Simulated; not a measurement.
The calculation used an electronic-structure code, DFT PBE, scalar-relativistic, plane waves, PAW. All cells share a 420 eV cutoff and Γ-centred k meshes spaced at most about 0.3 Å⁻¹ (about 0.25 or finer for metals, 2π included). No spin polarisation.

Each guess is relaxed in cell and atoms at zero pressure, on a coarse mesh first where it starts far from rest and then on a converged one. The steps can't lower the symmetry of the start, but it can rise. Energies are static (0 K, no zero-point motion).

Two unrelaxed guesses for La₂HfO₂:

A.

```
La Hf O
1.0
     3.99635    0.00000    0.00000
    -1.99818    3.46094    0.00000
     0.00000    0.00000    8.60726
La Hf O
2 1 2
Direct
  0.00000 0.00000 0.78916
  0.00000 0.00000 0.21084
  0.33333 0.66667 0.00000
  0.33333 0.66667 0.68938
  0.33333 0.66667 0.31062
```

B.

```
La Hf O
1.0
     2.08274   -7.08164    0.00000
     2.08274    7.08164    0.00000
     0.00000    0.00000    3.64571
La Hf O
2 1 2
Direct
  0.36662 0.63338 0.00000
  0.63338 0.36662 0.00000
  0.00000 0.00000 0.50000
  0.20338 0.79662 0.50000
  0.79662 0.20338 0.50000
```

Question: Which guess leads to the lower structure, and by how much?

Answer: B ends lower, by 64 meV/atom. A: P-6m2 at 23.8 Å³/atom → P-6m2 at 25.2 Å³/atom; B: Cmmm at 21.5 Å³/atom → Cmmm at 22.9 Å³/atom. Counting O atoms around Hf and La (those within 1.25 times the shortest such distance or 1.15 times the sum of covalent radii), the end of A has La 3, Hf 2 and the end of B has La 4, Hf 2. End of A. Conventional cell: a = 3.972 Å, c = 9.209 Å. La is surrounded by 3 O at 2.39 Å and 3 Hf at 3.57 Å; Hf has 2 O at 2.06 Å and 6 La at 3.57 Å; around O lie 1 Hf at 2.06 Å and 3 La at 2.39 Å. End of B. Conventional cell: a = 3.574 Å, b = 17.776 Å, c = 3.601 Å. La is surrounded by 4 O at 2.54 Å and 4 Hf at 3.41 Å; around Hf lie 2 O at 2.13 Å and 8 La at 3.41 Å; O is surrounded by 1 Hf at 2.13 Å and 4 La at 2.54 Å.

Ends held by symmetry can be saddle points. Spin–orbit coupling, which can matter for Hf, is left out.
